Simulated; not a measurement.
# An added O started as a split pair with an O atom in cubic perovskite BaZrO3, 41 atoms, charge 0

All numbers come from an electronic-structure code (PAW, plane waves, no spin–orbit coupling) at the single k point (¼, ¼, ¼) without its symmetry partners. The atoms were relaxed with PBEsol in a fixed cell; other functionals are single points on those atoms unless said otherwise. The valence top and gap of the host come from its small cell on a dense mesh, with the band extrema sought between the mesh points, lined up by the mean potential, PBEsol gap 3.17 eV, r²SCAN gap 3.78 eV.

Relaxed structure:

```cif
data_structure
_symmetry_space_group_name_H-M 'P 1'
_symmetry_Int_Tables_number 1
_cell_length_a 8.3620
_cell_length_b 8.3620
_cell_length_c 8.3620
_cell_angle_alpha 90.000
_cell_angle_beta 90.000
_cell_angle_gamma 90.000
_cell_volume 584.69
loop_
_atom_site_label
_atom_site_type_symbol
_atom_site_fract_x
_atom_site_fract_y
_atom_site_fract_z
_atom_site_occupancy
Ba1 Ba 0.99833 0.00498 0.99997 1
Ba2 Ba 0.99271 0.98800 0.50009 1
Ba3 Ba 0.99752 0.49343 0.99932 1
Ba4 Ba 0.99045 0.51398 0.49935 1
Ba5 Ba 0.50189 0.00507 0.99958 1
Ba6 Ba 0.50852 0.98748 0.49985 1
Ba7 Ba 0.50126 0.49389 0.99995 1
Ba8 Ba 0.50794 0.51358 0.49943 1
Zr1 Zr 0.24988 0.24967 0.24630 1
Zr2 Zr 0.24984 0.24964 0.75315 1
Zr3 Zr 0.24979 0.74986 0.24933 1
Zr4 Zr 0.24976 0.74979 0.74999 1
Zr5 Zr 0.74988 0.24987 0.24822 1
Zr6 Zr 0.74963 0.24978 0.75104 1
Zr7 Zr 0.74980 0.74994 0.24654 1
Zr8 Zr 0.74979 0.74978 0.75274 1
O1 O 0.24932 0.24642 0.99957 1
O2 O 0.16362 0.25433 0.49969 1
O3 O 0.25022 0.75467 0.99967 1
O4 O 0.24921 0.74591 0.49967 1
O5 O 0.75022 0.25784 0.99967 1
O6 O 0.74921 0.24275 0.49965 1
O7 O 0.74920 0.74287 0.99962 1
O8 O 0.75016 0.75560 0.49963 1
O9 O 0.99746 0.25133 0.22764 1
O10 O 0.99743 0.24700 0.77111 1
O11 O 0.99973 0.74838 0.25236 1
O12 O 0.99954 0.75191 0.74670 1
O13 O 0.50202 0.24769 0.22732 1
O14 O 0.50200 0.25144 0.77252 1
O15 O 0.49999 0.75196 0.25354 1
O16 O 0.49979 0.74758 0.74594 1
O17 O 0.24764 0.00115 0.25916 1
O18 O 0.25127 0.00105 0.74000 1
O19 O 0.25229 0.49843 0.25192 1
O20 O 0.24761 0.49826 0.74780 1
O21 O 0.75154 0.99882 0.24422 1
O22 O 0.74760 0.99853 0.75491 1
O23 O 0.74805 0.50111 0.25753 1
O24 O 0.75164 0.50082 0.74183 1
O25 O 0.33667 0.25017 0.49927 1
```

Chemical potentials μ are those of reference phases of the elements at zero temperature by the same functional (the usual solids, diamond for C, grey Sn, and the molecules H2, N2, O2, F2, Cl2, Br2 and S8).

| functional | E(defect) − E(host) − Σ nμ + q·E_VBM (eV) | monopole (eV) | alignment (eV) | formation energy at E_F = VBM (eV) | moment (μB) | wall time, shared host |
| --- | --- | --- | --- | --- | --- | --- |
| PBEsol | 0.75 | 0.00 | 0.00 | 0.75 | 0 (no spin) | 32 s on 8 threads of Platinum 8259CL (relaxation) |

Q: Estimate the formation energy and moment that r²SCAN gives on these atoms.

A: 1.09 eV at E_F = VBM, moment 0 (no spin).

r²SCAN one-electron levels near the gap (the ten most localised at most), from the host's valence top:

```
level (eV)  spin  filling  atoms sharing it  element of the atom with most weight
     -0.30  both     2.00              11.7                                     O
     -0.26  both     2.00              14.2                                spread
     -0.19  both     2.00              11.9                                     O
     -0.14  both     2.00              13.8                                spread
     -0.07  both     2.00              21.1                                spread
     -0.04  both     2.00              17.4                                spread
      0.21  both     2.00               6.4                                     O
```

All elements are taken at their own reference at once; growth conditions shift these energies, within the limits that competing phases set.

The ideal cubic host may itself distort, and that gain is in these energies.

One k point and a cell of this size can leave errors of several tenths of an eV in such numbers.

Hardware for the timed run behind this: 8 threads of Intel Xeon Platinum 8259CL. The machine was shared with other jobs. The program was a development build.
